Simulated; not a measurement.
Level of theory: DFT PBE, scalar-relativistic, plane waves, PAW. Cutoff 420 eV, Γ-centred meshes of about 0.25 Å⁻¹ or finer for metals and 0.3 Å⁻¹ for insulators (2π included), Gaussian smearing. No spin polarisation.

Temperature and zero-point effects are left out.

Two relaxed structures of LiSc2AlN2:

A.

```
Li Sc Al N
1.0
     3.77154    0.00000    0.00000
     0.00000    3.77154    0.00000
     0.00000    0.00000    6.39076
Li Sc Al N
1 2 1 2
Direct
  0.00000 0.00000 0.50000
  0.50000 0.50000 0.79028
  0.50000 0.50000 0.20972
  0.00000 0.00000 0.00000
  0.50000 0.00000 0.00000
  0.00000 0.50000 0.00000
```

B.

```
Li Sc Al N
1.0
     3.26594    0.00000    0.00000
    -1.63297    2.82839    0.00000
     0.00000    0.00000   10.09259
Li Sc Al N
1 2 1 2
Direct
  0.00000 0.00000 0.50000
  0.33333 0.66667 0.72417
  0.66667 0.33333 0.27583
  0.00000 0.00000 0.00000
  0.33333 0.66667 0.35230
  0.66667 0.33333 0.64770
```

Question: Which would you expect to be lower, and how large is the difference?

Answer: B is lower, by 81 meV/atom. A has space group P4/mmm (No. 123), 15.2 Å³/atom and no gap on its mesh; B has space group P-3m1 (No. 164), 15.5 Å³/atom and no gap. Counting N atoms around Al, Li and Sc (those within 1.25 times the shortest such distance or 1.15 times the sum of covalent radii; the shortest distance is added where it is long for a bond), A has Li 8 from 3.7 Å, Sc 4, Al 4 and B has Li 6 from 2.4 Å, Sc 3, Al 6 from 4.0 Å. In A, Li has 2 Al at 3.20 Å and 8 Sc at 3.25 Å; Sc is surrounded by 4 N at 2.31 Å, 1 Sc at 2.68 Å, 4 Al at 2.98 Å, 4 Li at 3.25 Å and 5 Sc at 3.71–3.77 Å; Al is surrounded by 4 N at 1.89 Å, 8 Sc at 2.98 Å and 2 Li at 3.20 Å; around N lie 2 Al at 1.89 Å and 4 Sc at 2.31 Å. In B, Li is surrounded by 6 N at 2.40 Å and 6 Sc at 2.95 Å; Sc is surrounded by 3 N at 2.04 Å, 3 Li at 2.95 Å, 6 Sc at 3.27 Å and 3 Al at 3.36 Å; around Al lie 6 Al at 3.27 Å and 6 Sc at 3.36 Å; N is surrounded by 3 Sc at 2.04 Å and 3 Li at 2.40 Å. Both come from trial cells of a structure search, whose lowest cell (I4/mmm, 13.4 Å³/atom) lies 189 meV/atom below the lower of the two.

Trial moments fell under 0.15 μB along the way in P4/mmm and P-3m1; another start might hold them. Cells relaxed within their symmetry can be saddle points. Some structure types and database cells were kept out of the candidates from the start, so a known form may be missing.

Wall time of the runs with 6 atoms in the input, where recorded: PBE single point (4 runs), 4.8 to 6.1 s each; PBE cell relaxation (3 runs), 24 to 31 s each. They ran on one thread of Intel Xeon Platinum 8488C (Sapphire Rapids). Launch command: `dft run input.yaml --threads 1 --pin off --max-ram 2560MiB --backend cpu --events-out ev --progress --plain --runs-dir out`. Each time covers all that its run computed. The hosts were shared with other jobs. The program was a development build.
